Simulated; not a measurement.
**MoP: from a trial structure to a relaxed crystal**

Computed with DFT PBE, scalar-relativistic, plane waves, PAW. Cutoff 420 eV, Γ-centred k mesh, Gaussian smearing, no spin polarisation in the final step.

The start puts MoP on the zinc blende structure type (F-43m, No. 216), with Mo in place of Zn, P in place of S, at a guessed volume.

```
Mo P
1.0
     0.00000    2.47630    2.47630
     2.47630    0.00000    2.47630
     2.47630    2.47630    0.00000
Mo P
1 1
Direct
  0.00000 0.00000 0.00000
  0.75000 0.75000 0.75000
```

Cell and atoms relax at zero pressure; the relaxation can't lower the symmetry of the start. After a coarse first stage the cell is made exact in the group found at 0.06 Å.

The zero of energy is the elements' standard structures at the same level; no fitted shifts are applied.

Q: Describe the relaxed structure.

A: It keeps F-43m (No. 216). The result has the zinc blende structure. Conventional cell: a = 5.405 Å. Mo is coordinated by 4 P at 2.34 Å; P is coordinated by 4 Mo at 2.34 Å.

Space group F-43m (No. 216). a = 5.405 Å, b = 5.405 Å, c = 5.405 Å, α = 90.00°, β = 90.00°, γ = 90.00°
```json
{"atom": "Mo", "site": "4a", "symmetry": "-43m", "x": "0.0000", "y": "0.0000", "z": "0.0000"}
{"atom": "P", "site": "4c", "symmetry": "-43m", "x": "0.2500", "y": "0.2500", "z": "0.2500"}
```

Q: What are its volume, energy, density and gap?

A: The volume per atom is 19.74 Å³ and the density is 5.34 g/cm³. The energy over the elements is 0.24 eV/atom and the gap on the 18×18×18 mesh is 0 eV (a metal).

The final run used a 18×18×18 mesh on its 2-atom cell and 0.10 eV smearing. For metals, differences of a few meV/atom aren't resolved. A structure relaxed within its symmetry needn't be a true minimum.

Run times: 5 timed runs behind this took 0.9 to 34 s of wall time each (median 5.6 s), on one thread (processor not recorded). For example: PBE single point, 0.9 s; PBE cell relaxation (2 runs), 6.4 to 34 s each. This isn't a like-for-like benchmark. The program was a development build.
